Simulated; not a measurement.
# RaSe (CsCl-type structure)

The computed numbers are results of PBE, scalar-relativistic (no spin polarisation) in a plane-wave PAW code at 600 eV, 8×8×8 k-mesh, Gaussian smearing of 0.05 eV; PAW files: the program's generated set soft_2.

```cif
data_structure
_symmetry_space_group_name_H-M 'P 1'
_symmetry_Int_Tables_number 1
_cell_length_a 4.0933
_cell_length_b 4.0933
_cell_length_c 4.0933
_cell_angle_alpha 90.000
_cell_angle_beta 90.000
_cell_angle_gamma 90.000
_cell_volume 68.58
loop_
_atom_site_label
_atom_site_type_symbol
_atom_site_fract_x
_atom_site_fract_y
_atom_site_fract_z
_atom_site_occupancy
Ra1 Ra 0.00000 0.00000 0.00000 1
Se1 Se 0.50000 0.50000 0.50000 1
```

This is a trial structure: the heavier alkaline earths' oxides and chalcogenides take the rock-salt structure.

The geometry was relaxed with PBE and stays fixed; the gap of the first row includes a band path, the others are on their meshes. A negative pressure means that the level wants a smaller cell.

```
level  k-mesh  gap (eV)  P (GPa)  rough cost (core-min)
  PBE   8×8×8      1.71      0.0                      –
```

One more run on this cell gave a gap of 1.61 eV, a pressure of -2.2 GPa. Which level was it?
A. PBE with spin–orbit coupling (8×8×8)
B. r²SCAN (8×8×8)
C. PBEsol (8×8×8)
D. LDA (8×8×8)

C.

One more run on this cell gave a gap of 1.56 eV, a pressure of -3.4 GPa. Which level was it?
A. PBEsol (8×8×8)
B. LDA (8×8×8)
C. PBE with spin–orbit coupling (8×8×8)
D. r²SCAN (8×8×8)

B.

The levels offered and not asked for:
| level | k-mesh | gap (eV) | P (GPa) | rough cost (core-min) |
| --- | --- | --- | --- | --- |
| r²SCAN | 8×8×8 | 2.12 | -0.3 | 0.3 |
| PBE with spin–orbit coupling | 8×8×8 | 1.54 | -0.1 | 1 |

**Reading the ladder.**

To first order a pressure P at this geometry moves the equilibrium volume by ΔV/V ≈ P/B0, with B0 = 36 GPa from PBE's equation of state: r²SCAN −0.28/36.3 = −0.8 %, about 34.0 Å³/atom; PBEsol −2.18/36.3 = −6.0 %, about 32.2 Å³/atom; LDA −3.41/36.3 = −9.4 %, about 31.1 Å³/atom (from 34.29). These are estimates, not relaxations, and those over 6 % overshoot where the cell shrinks, since it stiffens.

The pressures rise from LDA over PBEsol to PBE. The gradient terms favour an uneven density and so weaken the binding; PBEsol's are smaller than PBE's, and LDA has none.

Spin–orbit coupling narrows the gap on the mesh by 0.17 eV: it mixes and splits the levels near the band edges, and the outer parts move into the gap.

Kohn–Sham gaps of semilocal functionals lie under measured ones, often by a third or more.

Pressures are a third of the stress tensor's trace; costs are rough, on shared cores.
